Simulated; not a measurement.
An input:

```yaml
crystal:
  lattice:
    - [-2.2210477553, 2.2210477553, 2.2210477553]
    - [2.2210477553, -2.2210477553, 2.2210477553]
    - [2.2210477553, 2.2210477553, -2.2210477553]
  atoms:
    - { symbol: Ca, position: [0.0, 0.0, 0.0] }
hamiltonian:
  xc: pbe
  pseudopotentials:
    kind: paw
    paw:
      Ca: "pseudopotentials/Ca.paw"
basis:
  ecutwfc: 420
  fft_grid_basis: typed
kpoints:
  mp_grid: { grid: [17, 17, 17], shift: [0, 0, 0] }
magnetization:
  spin_polarized: false
scf:
  occupations: { method: fermi_dirac, width: 0.1 }
output:
  stress: true
```

Terminal output

```
Engine: dft, x86_64-unknown-linux-gnu
Pseudopotentials: kind: paw
Pseudopotential: Ca, paw, valence charge 10, recommended cutoff 420 eV (normal) 
Functional definition: PBE
  parameter kappa = 0.804
  parameter beta = 0.06672455060314922
  exchange = pbe_x(kappa = kappa, mu = beta*pi^2/3)
  correlation = pbe_c(beta = beta)
Crystal: 1 atoms, lattice volume = 43.826 Å³
Basis set: ecut = 420 eV, 887 PW (Γ)
Bands: 9, of which v1, the nominal top of the filled ones, is band 5 counted from 1 (4 counted from 0)
Symmetry: 48 space group operations
Space group: Im-3m (ITA 229), of the structure as read, at distance tolerance 3.5e-5 Å
k-points: 165 of 4913
Non-local potential: Ca, projectors of the file, l = 0: 3, l = 1: 2, l = 2: 2
PAW form: soft (Blöchl's): semilocal exchange-correlation on the pseudo side does not see the compensation charge
PAW one-centre angular grid: Ca, 110 points (default); XC on 64 Gauss nodes
Initial density: superposition of atomic densities (neutral atoms: chi_scale 0, normalization atom), corrected by the library's trained network
Initial wavefunctions: pseudopotential atomic-orbital guess
Functional: x = pbe(κ = 0.804, μ = 0.2195149727645171), c = pbe(β = 0.06672455060314922)
SCF iter   1: F=—  HF=-1816.865528 eV  |F-HF|=—  |Δ(HF+E_count)|=         —  Δρ=9.59e-4  dr2=4.37e-4  ethr=1.77e-3  ⟨swp⟩=6.1  Hψ=12264  notcnv=0
SCF iter   2: F=—  HF=-1816.865640 eV  |F-HF|=—  |Δ(HF+E_count)|=   1.12e-4  Δρ=5.46e-4  dr2=1.45e-4  ethr=4.37e-6  ⟨swp⟩=2.5  Hψ=3587  notcnv=0
SCF iter   3: F=—  HF=-1816.865687 eV  |F-HF|=—  |Δ(HF+E_count)|=   4.71e-5  Δρ=1.36e-4  dr2=1.29e-5  ethr=1.45e-6  ⟨swp⟩=2.8  Hψ=2415  notcnv=0
SCF iter   4: F=—  HF=-1816.865688 eV  |F-HF|=—  |Δ(HF+E_count)|=   4.41e-7  Δρ=3.26e-5  dr2=2.18e-7  ethr=1.29e-7  ⟨swp⟩=2.0  Hψ=1724  notcnv=0
iter 5 did not close the SCF: its close was put off for the readings that it lacked (scf_convergence_deferred on its scf_iter line)
SCF iter   5: F=-1816.865688 eV  HF=-1816.865688 eV  |F-HF|=1.12e-9  |Δ(HF+E_count)|=   3.16e-7  Δρ=5.07e-6  dr2=1.81e-8  ethr=2.18e-9  ⟨swp⟩=2.2  Hψ=2308  notcnv=0
SCF iter   6: F=-1816.865688 eV  HF=-1816.865688 eV  |F-HF|=2.39e-10  |Δ(HF+E_count)|=   3.13e-9  Δρ=6.90e-7  dr2=1.36e-10  ethr=1.81e-10  ⟨swp⟩=1.9  Hψ=4579  notcnv=0
SCF 1 converged in 6 iterations: F = -1816.865688 eV  dr2 = 1.36e-10
SCF converged after 6 iterations
Free energy (F): -1816.865688 eV
Harris-Foulkes:  -1816.865688 eV  (|F-HF|=2.39e-10)
Internal energy: -1816.817387 eV  (E = F + TS)
E sigma→0 (E₀):  -1816.841537 eV
Entropy (-TS):   -0.048301 eV (-48.301 meV/atom)
Fermi energy:    4.716317 eV
--- Per-component energies (eV) ---
  E_band       = -178.412067
  E_kinetic    = 275.190777
  E_local      = -860.010821  (includes V_loc(G=0)·N_el)
  E_nonlocal   = 63.602992
  E_hartree    = 288.206323
  E_xc         = -135.731364
  E_vxc        = -169.164560  (∫ρ·V_xc dr)
  E_paw        = -858.222239  (= ΣΔE_a)
  E_vpaw       = -64.443163  (= ΣTr[D̂ρ^β])
  E_aug_tail   = -0.000006  (compensation charges beyond the density's cutoff)
  E_ewald      = -589.853048
  E_smearing   = -0.048301  (= −TS)
  E_closure    = 0.000000  (closes the sum)
  Σ components = -1816.865688   (vs F -1816.865688, Δ=0.00e0)
--- Stress (GPa, compression-positive) ---
       -0.618078       0.000000      -0.000000
        0.000000      -0.618078       0.000000
       -0.000000      -0.000000      -0.618078
  P = ⅓ Tr σ = -0.6181 GPa (-6.181 kbar)
```

The PBE equation of state behind this needed 6 s (wall time) on one thread (processor not recorded). The program was a development build.
